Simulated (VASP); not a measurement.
# LiF in VASP: work function with PBEsol

Aim: the work function of LiF with PBEsol.

Everything below comes from runs of VASP 6.6.1. Logs are shortened: lines on timing, memory, paths and dates and some standing lists are left out, and cuts for length are marked.

## 1. The slab as given

The cell holds a slab with vacuum, 12 atoms: a = 2.827 Å, b = 2.827 Å, c = 23.994 Å, α = 90.00°, β = 90.00°, γ = 90.00°.

The cell was built by a generator and needn't be a form met in nature.

## 2. Work function, PBEsol

The input, INCAR:

```
PREC = Accurate
ENCUT = 520
EDIFF = 1E-6
ISMEAR = 0
SIGMA = 0.03
LREAL = False
LASPH = True
NELM = 80
ALGO = Fast
ISIF = 2
LWAVE = False
LCHARG = True
LDIPOL = True
IDIPOL = 3
DIPOL = 0.5 0.5 0.500
GGA = PS
LVHAR = True
LVACPOTAV = True
KPAR = 4
```

The input, KPOINTS:

```
Automatic mesh
0
Gamma
  9 9 1
```

The input, POSCAR:

```
LiF                                     
1.0
    2.8268432400      0.0000000000      0.0000000000
    0.0000000000      2.8268432400      0.0000000000
    0.0000000000      0.0000000000     23.9944000000
  Li              F             
     6     6
Direct
     0.0000000000000000    0.0000000000000000    0.2927905382792177
     0.5000000000000000    0.5000000000000000    0.3741631001408667
     0.0000000000000000    0.0000000000000000    0.4581806481083783
     0.5000000000000000    0.5000000000000000    0.5418193518916219
     0.0000000000000000    0.0000000000000000    0.6258368998591332
     0.5000000000000000    0.5000000000000000    0.7072094617207824
     0.5000000000000000    0.5000000000000000    0.2901381253406491
     0.0000000000000000    0.0000000000000000    0.3746728898687176
     0.5000000000000000    0.5000000000000000    0.4581556839280237
     0.0000000000000000    0.0000000000000000    0.5418443160719764
     0.5000000000000000    0.5000000000000000    0.6253271101312824
     0.0000000000000000    0.0000000000000000    0.7098618746593508
```

Potentials or basis: VASP PAW PBE potentials, release 64 (Li_sv, F).

Run with:

```console
$ cat potpaw_PBE.64/Li_sv/POTCAR potpaw_PBE.64/F/POTCAR > POTCAR
$ mpirun -np 4 vasp_std > vasp.out
```

OUTCAR:

```text
PREC = Accurate
   ENCUT = 520
   EDIFF = 1E-6
   ISMEAR = 0
   LREAL = False
   LASPH = True
   NELM = 80
   ISIF = 2
   GGA = PS

 ion  position               nearest neighbor table
   1  0.000  0.000  0.293-   8 1.96   7 2.00   7 2.00   7 2.00   7 2.00
   2  0.500  0.500  0.374-   8 2.00   8 2.00   8 2.00   8 2.00   9 2.02   7 2.02
   3  0.000  0.000  0.458-   9 2.00   9 2.00   9 2.00   9 2.00   8 2.00  10 2.01
   4  0.500  0.500  0.542-  10 2.00  10 2.00  10 2.00  10 2.00  11 2.00   9 2.01
   5  0.000  0.000  0.626-  11 2.00  11 2.00  11 2.00  11 2.00  10 2.02  12 2.02
   6  0.500  0.500  0.707-  11 1.96  12 2.00  12 2.00  12 2.00  12 2.00
   7  0.500  0.500  0.290-   1 2.00   1 2.00   1 2.00   1 2.00   2 2.02
   8  0.000  0.000  0.375-   1 1.96   2 2.00   2 2.00   2 2.00   2 2.00   3 2.00
   9  0.500  0.500  0.458-   3 2.00   3 2.00   3 2.00   3 2.00   4 2.01   2 2.02
  10  0.000  0.000  0.542-   4 2.00   4 2.00   4 2.00   4 2.00   3 2.01   5 2.02
  11  0.500  0.500  0.625-   6 1.96   5 2.00   5 2.00   5 2.00   5 2.00   4 2.00
  12  0.000  0.000  0.710-   6 2.00   6 2.00   6 2.00   6 2.00   5 2.02

  LATTYP: Found a simple tetragonal cell.
 ALAT       =     2.8268432400
 C/A-ratio  =     8.4880546825

  Lattice vectors:

 A1 = (   2.8268432400,   0.0000000000,   0.0000000000)
 A2 = (   0.0000000000,   2.8268432400,   0.0000000000)
 A3 = (   0.0000000000,   0.0000000000,  23.9944000000)

Analysis of symmetry for initial positions (statically):
=====================================================================
 Subroutine PRICEL returns:
 Original cell was already a primitive cell.

 Routine SETGRP: Setting up the symmetry group for a
 simple tetragonal supercell.

 Subroutine GETGRP returns: Found 16 space group operations
 (whereof  8 operations were pure point group operations)
 out of a pool of 16 trial point group operations.

The static configuration has the point symmetry C_4v.
 The point group associated with its full space group is D_4h.

Analysis of symmetry for dynamics (positions and initial velocities):
=====================================================================
 Subroutine PRICEL returns:
 Original cell was already a primitive cell.

 Routine SETGRP: Setting up the symmetry group for a
 simple tetragonal supercell.

 Subroutine GETGRP returns: Found 16 space group operations
 (whereof  8 operations were pure point group operations)
 out of a pool of 16 trial point group operations.

The dynamic configuration has the point symmetry C_4v.
 The point group associated with its full space group is D_4h.

 Subroutine INISYM returns: Found 16 space group operations
 (whereof  8 operations are pure point group operations),
 and found     1 'primitive' translations

----------------------------------------------------------------------------------------

                                     Primitive cell

  volume of cell :     191.7403

  direct lattice vectors                    reciprocal lattice vectors
     2.826843240  0.000000000  0.000000000     0.353751487  0.000000000  0.000000000
     0.000000000  2.826843240  0.000000000     0.000000000  0.353751487  0.000000000
     0.000000000  0.000000000 23.994400000     0.000000000  0.000000000  0.041676391

  length of vectors
     2.826843240  2.826843240 23.994400000     0.353751487  0.353751487  0.041676391

  position of ions in fractional coordinates (direct lattice)
     0.000000000  0.000000000  0.292790538
     0.500000000  0.500000000  0.374163100
     0.000000000  0.000000000  0.458180648
     0.500000000  0.500000000  0.541819352
     0.000000000  0.000000000  0.625836900
     0.500000000  0.500000000  0.707209462
     0.500000000  0.500000000  0.290138125
     0.000000000  0.000000000  0.374672890
     0.500000000  0.500000000  0.458155684
     0.000000000  0.000000000  0.541844316
     0.500000000  0.500000000  0.625327110
     0.000000000  0.000000000  0.709861875

  ion indices of the primitive-cell ions
   primitive index   ion index
                 1           1
                 2           2
                 3           3
                 4           4
                 5           5
                 6           6
                 7           7
                 8           8
                 9           9
                10          10
                11          11
                12          12

----------------------------------------------------------------------------------------

 KPOINTS: Automatic mesh

Automatic generation of k-mesh.
 Grid dimensions read from file:
 generate k-points for:    9    9    1

 Generating k-lattice:

  Cartesian coordinates                     Fractional coordinates (reciprocal lattice)
     0.039305721  0.000000000  0.000000000     0.111111111  0.000000000  0.000000000
     0.000000000  0.039305721  0.000000000     0.000000000  0.111111111  0.000000000
     0.000000000  0.000000000  0.041676391     0.000000000  0.000000000  1.000000000

  Length of vectors
     0.039305721  0.039305721  0.041676391

  Shift w.r.t. Gamma in fractional coordinates (k-lattice)
     0.000000000  0.000000000  0.000000000

 Subroutine IBZKPT returns following result:
 ===========================================

 Found     15 irreducible k-points:

 Following reciprocal coordinates:
            Coordinates               Weight
  0.000000  0.000000  0.000000      1.000000
  0.111111  0.000000  0.000000      4.000000
  0.222222  0.000000  0.000000      4.000000
  0.333333  0.000000  0.000000      4.000000
  0.444444  0.000000  0.000000      4.000000
  0.111111  0.111111  0.000000      4.000000
  0.222222  0.111111  0.000000      8.000000
  0.333333  0.111111  0.000000      8.000000
  0.444444  0.111111  0.000000      8.000000
  0.222222  0.222222  0.000000      4.000000
  0.333333  0.222222  0.000000      8.000000
  0.444444  0.222222  0.000000      8.000000
  0.333333  0.333333  0.000000      4.000000
  0.444444  0.333333  0.000000      8.000000
  0.444444  0.444444  0.000000      4.000000
   k-points           NKPTS =     15   k-points in BZ     NKDIM =     15   number of bands    NBANDS=     37
   number of dos      NEDOS =    301   number of ions     NIONS =     12
   total plane-waves  NPLWV = 103680
   dimension x,y,z NGX =    24 NGY =   24 NGZ =  180
   dimension x,y,z NGXF=    48 NGYF=   48 NGZF=  360
   ions per type =               6   6
   NGX,Y,Z   is equivalent  to a cutoff of  14.11, 14.11, 12.47 a.u.
   NGXF,Y,Z  is equivalent  to a cutoff of  28.23, 28.23, 24.94 a.u.
 SYSTEM =  unknown system
   PREC   = accura    normal or accurate (medium, high low for compatibility)
   ISTART =      0    job   : 0-new  1-cont  2-samecut
   ICHARG =      2    charge: 1-file 2-atom 10-const
   ISPIN  =      1    spin polarized calculation?
   LNONCOLLINEAR =      F non collinear calculations
   LSORBIT =      F    spin-orbit coupling
   LASPH  =      T    aspherical Exc in radial PAW
   ENCUT  =  520.0 eV  38.22 Ry    6.18 a.u.   5.26  5.26 44.61*2*pi/ulx,y,z
   NELM   =     80;   NELMIN=  2; NELMDL= -5     # of ELM steps
   EDIFF  = 0.1E-05   stopping-criterion for ELM
   LREAL  =      F    real-space projection
   EDIFFG = 0.1E-04   stopping-criterion for IOM
   NSW    =      0    number of steps for IOM
   IBRION =     -1    ionic relax: 0-MD 1-quasi-New 2-CG
   NFREE  =      0    steps in history (QN), initial steepest desc. (CG)
   ISIF   =      2    stress and relaxation
   ISYM   =      2    0-nonsym 1-usesym 2-fastsym
   POTIM  = 0.5000    time-step for ionic-motion
   TEBEG  =    0.0;   TEEND  =   0.0 temperature during run
   PSTRESS=    0.0 pullay stress
   NELECT =      60.0000    total number of electrons
   NUPDOWN=      -1.0000    fix difference up-down
   EMIN   =  10.00;   EMAX   =-10.00  energy-range for DOS
   EFERMI =   0.00;   METHOD = LEGACY
   ISMEAR =     0;   SIGMA  =   0.03  broadening in eV -4-tet -1-fermi 0-gaus
   EFERMI_NEDOS =   21; number of points for ismear=-14 and -15
   IALGO  =     68    algorithm
   IMIX   =      4    mixing-type and parameters
     AMIX     =   0.40;   BMIX     =  1.00
     AMIX_MAG =   1.60;   BMIX_MAG =  1.00
  volume/ion in A,a.u.               =      15.98       107.83
  Fermi-wavevector in a.u.,A,eV,Ry     =   1.111444  2.100324 16.807373  1.235307
  Thomas-Fermi vector in A             =   2.248007
   LORBIT       =      0    0 simple, 1 ext, 2 COOP (PROOUT), +10 PAW based schemes
   GGA     = PS    functional components
   LHFCALC =     F    Hartree Fock is set to
   AEXX    =    0.0000 exact exchange contribution
   IVDW    =     0    specifies the selected vdW correction
   LEPSILON=     F    determine dielectric tensor
   LRPA    =     F    only Hartree local field effects (RPA)
 non-spin polarized calculation
 RMM-DIIS sequential band-by-band and
 Gauss-broadening in eV      SIGMA  =   0.03
  energy-cutoff  :      520.00
  volume of cell :      191.74
 maximum number of plane-waves:      5196
 NGX is ok and might be reduce to    24
   NGX = 11   NGY = 11   NGZ = 89

 dipolmoment           0.000000      0.000000     -0.000000 electrons x Angstroem

 number of electron      60.0000053 magnetization

 dipolmoment           0.000000      0.000000      0.000000 electrons x Angstroem

 Free energy of the ion-electron system (eV)
  ---------------------------------------------------
  ext. energy  EPLUGINS =         0.00000000
  ---------------------------------------------------
  free energy    TOTEN  =       -58.76356553 eV

  energy without entropy =      -58.76356553  energy(sigma->0) =      -58.76356553

 E-fermi :  -4.0152     XC(G=0):  -5.6137

 val. band max:       -4.2772838035   @ k =   0.4444   0.0000   0.0000
 cond. band min:       2.6984396300   @ k =   0.0000   0.0000   0.0000
 fundamental gap:      6.9757234336
 Fermi energy:        -4.0151839448

 k-point     1 :       0.0000    0.0000    0.0000
  band No.  band energies     occupation
      1     -44.6914      2.00000
      2     -44.6914      2.00000
      3     -44.5516      2.00000
      4     -44.5385      2.00000
      5     -44.5094      2.00000
      6     -44.4798      2.00000
[... 29 lines left out ...]
     36       8.4816      0.00000
     37       9.9526      0.00000

 k-point     2 :       0.1111    0.0000    0.0000
  band No.  band energies     occupation
      1     -44.6882      2.00000
      2     -44.6881      2.00000
      3     -44.5471      2.00000
      4     -44.5352      2.00000
      5     -44.5074      2.00000
      6     -44.4789      2.00000
[... 29 lines left out ...]
     36       8.3879      0.00000
     37       9.7853      0.00000

 k-point     3 :       0.2222    0.0000    0.0000
  band No.  band energies     occupation
      1     -44.6800      2.00000
      2     -44.6800      2.00000
      3     -44.5351      2.00000
      4     -44.5269      2.00000
      5     -44.5020      2.00000
      6     -44.4772      2.00000
[... 29 lines left out ...]
     36       8.1609      0.00000
     37       9.5065      0.00000
[... 401 lines left out ...]
 k-point    14 :       0.4444    0.3333    0.0000
  band No.  band energies     occupation
      1     -44.6506      2.00000
      2     -44.6506      2.00000
      3     -44.4953      2.00000
      4     -44.4951      2.00000
      5     -44.4726      2.00000
      6     -44.4690      2.00000
[... 29 lines left out ...]
     36      10.1851      0.00000
     37      10.8835      0.00000

 k-point    15 :       0.4444    0.4444    0.0000
  band No.  band energies     occupation
      1     -44.6465      2.00000
      2     -44.6464      2.00000
      3     -44.4909      2.00000
      4     -44.4909      2.00000
      5     -44.4674      2.00000
      6     -44.4661      2.00000
[... 29 lines left out ...]
     36      10.5092      0.00000
     37      10.6155      0.00000

------------------------ aborting loop because EDIFF is reached ----------------------------------------

  FORCE on cell =-STRESS in cart. coord.  units (eV):
  Direction    XX          YY          ZZ          XY          YZ          ZX
  --------------------------------------------------------------------------------------
  -------------------------------------------------------------------------------------
  Total       -1.2861804     -1.2861804     -0.1714421      0.0000000      0.0000000      0.0000000
  in kB      -10.7472936    -10.7472936     -1.4325659      0.0000000      0.0000000      0.0000000
  external PRESSURE =      -7.6423844 kB  Pullay stress =       0.0000000 kB

 VOLUME and BASIS-vectors are now :
 -----------------------------------------------------------------------------
  energy-cutoff  :      520.00
  volume of cell :      191.74
      direct lattice vectors                 reciprocal lattice vectors
     2.826843240  0.000000000  0.000000000     0.353751487  0.000000000  0.000000000
     0.000000000  2.826843240  0.000000000     0.000000000  0.353751487  0.000000000
     0.000000000  0.000000000 23.994400000     0.000000000  0.000000000  0.041676391

 POSITION                                       TOTAL-FORCE (eV/Angst)
 -----------------------------------------------------------------------------------
      0.00000      0.00000      7.02533         0.000000      0.000000     -0.009299
      1.41342      1.41342      8.97782        -0.000000     -0.000000      0.002702
      0.00000      0.00000     10.99377         0.000000      0.000000      0.009299
      1.41342      1.41342     13.00063         0.000000     -0.000000     -0.009299
      0.00000      0.00000     15.01658         0.000000      0.000000     -0.002702
      1.41342      1.41342     16.96907         0.000000      0.000000      0.009299
      1.41342      1.41342      6.96169         0.000000     -0.000000     -0.008490
      0.00000      0.00000      8.99005         0.000000      0.000000     -0.001762
      1.41342      1.41342     10.99317         0.000000     -0.000000     -0.007981
      0.00000      0.00000     13.00123         0.000000      0.000000      0.007981
      1.41342      1.41342     15.00435         0.000000      0.000000      0.001762
      0.00000      0.00000     17.03271         0.000000      0.000000      0.008490
 -----------------------------------------------------------------------------------
    total drift:                                0.000000     -0.000000      0.000000

  FREE ENERGIE OF THE ION-ELECTRON SYSTEM (eV)
  ---------------------------------------------------
  free  energy   TOTEN  =       -58.7635655336 eV

  energy  without entropy=      -58.7635655336  energy(sigma->0) =      -58.76356553

 vacuum level on the upper side and lower side of the slab         3.405         3.405
```

It took 71 s on 4 MPI ranks of Intel Xeon Platinum 8488C (Sapphire Rapids), shared host; peak memory 0.34 GiB.

Results:

| Property | Result |
| --- | --- |
| Free energy | -58.7636 eV |
| Largest force | 0.009 eV/Å |
| Band gap on the k mesh | 6.98 eV, indirect (least direct gap 7.07 eV) |
| Ionisation potential of the upper face | 7.68 eV |

Forces in eV/Å, atoms in the order of the input:
```
Li   0.000  0.000 -0.009
Li   0.000  0.000  0.003
Li   0.000  0.000  0.009
Li   0.000  0.000 -0.009
Li   0.000  0.000 -0.003
Li   0.000  0.000  0.009
F    0.000  0.000 -0.008
F    0.000  0.000 -0.002
F    0.000  0.000 -0.008
F    0.000  0.000  0.008
F    0.000  0.000  0.002
F    0.000  0.000  0.008
```

Caveat: the cutoff is under 1.25 times the usual one of these potentials, so pressure, stress and relaxed cells hold a basis-set (Pulay) error; the PAW data sets were made with another functional, which shifts forces and pressure a little.
